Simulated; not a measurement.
Write a Python script for the program through its Python package that makes a ranking of structure types by relaxed energy of Cd3Pd on several prototypes. Level of theory (first run): LDA, PAW, cutoff 500 eV, 10×10×10 k-points, Fermi-Dirac smearing of 0.1 eV.

`prototypes_cd3pd.py`
```python
# -*- coding: utf-8 -*-
"""Structural preference of Cd3Pd among simple prototypes."""

import dft as az
import numpy as np
import spglib

CUTOFF_EV = 500
KSPACING = 0.14
SMEARING = "fermi_dirac"
WIDTH_EV = 0.1


def reo3(a_site, b_site, a):
    return (
        az.Lattice.cubic(a)
        .space_group(221)
        .atom(a_site, [0, 0, 0])
        .atom(b_site, [0.5, 0, 0])
    )


def cu3au(a_site, b_site, a):
    return (
        az.Lattice.cubic(a)
        .space_group(221)
        .atom(a_site, [0, 0, 0])
        .atom(b_site, [0, 0.5, 0.5])
    )


def fe3al(A, B, a):
    return (
        az.Lattice.fcc(a)
        .space_group(225)
        .atom(A, [0, 0, 0])
        .atom(B, [0.5, 0.5, 0.5])
        .atom(B, [0.25, 0.25, 0.25])
        .primitive()
    )


def ground_state(name, crystal):
    calc = (
        crystal.calculation()
        .functional(az.Functional.LDA)
        .basis(CUTOFF_EV)
        .kpoints(spacing=KSPACING)
        .occupations(SMEARING, width=WIDTH_EV)
        .stress()
        .band_table()
    )
    calc = calc.relax(force_tolerance=0.02, max_steps=40, cell=True)
    return calc.run()

def relaxed_twice(name, crystal):
    # the second pass draws mesh and plane waves anew for the relaxed cell
    first = ground_state(name, crystal)
    again = az.Crystal(lattice=az.Lattice.of(first.lattice.cell_ang))
    for site in first.report["lattice"]["sites"]:
        again = again.atom(site["symbol"], site["position_frac"])
    return ground_state(name, again)


def space_group(outcome):
    sites = outcome.report["lattice"]["sites"]
    kinds = sorted({site["symbol"] for site in sites})
    cell = (outcome.lattice.cell_ang, [site["position_frac"] for site in sites], [kinds.index(site["symbol"]) for site in sites])
    return spglib.get_spacegroup(cell, symprec=0.01)


def pressure_gpa(outcome):
    return float(np.trace(outcome.report["stress_gpa"]) / 3)

# a is a first guess in angstrom
phases = {}
phases["ReO3"] = reo3("Pd", "Cd", 4.59)
phases["Cu3Au"] = cu3au("Pd", "Cd", 4.21)
phases["Fe3Al"] = fe3al("Pd", "Cd", 6.68)

done = {}
for name, crystal in phases.items():
    try:
        done[name] = relaxed_twice(name, crystal)
    except az.NonConvergedError as error:
        print(name, "did not converge:", str(error)[:120])

energy = {name: o.report["energy_sigma0_ev"] / len(o.lattice.sites) for name, o in done.items()}
lowest = min(energy.values())
rows = [(name, len(o.lattice.sites), 1000 * (energy[name] - lowest), space_group(o), pressure_gpa(o)) for name, o in done.items()]
rows.sort(key=lambda row: row[2])
print("     phase       atoms  dE (meV/atom)  space group     P (GPa)")
for row in rows:
    print(f"{str(row[0]):>10}  {row[1]:10d}  {row[2]:13.1f}  {str(row[3]):>11}  {row[4]:10.2f}")
```

```console
$ python prototypes_cd3pd.py
     phase       atoms  dE (meV/atom)  space group     P (GPa)
     Cu3Au           4            0.0  Pm-3m (221)        0.01
     Fe3Al           4           35.9  Fm-3m (225)       -0.04
      ReO3           4          477.9  Pm-3m (221)       -0.01
```

Notes:
- Spin is left out of this run.
- Pressure is positive in compression.
- The cells are built on prototypes, so most aren't the phase found in nature. Rows bear the name of their start, and a relaxation keeps or raises the symmetry. Differences under 10 to 15 meV an atom lie within the error of mesh and functional.
- It ran for 5.8 min on 1 thread of Arm Neoverse V1, with other jobs on the host, peak memory 0.65 GiB.
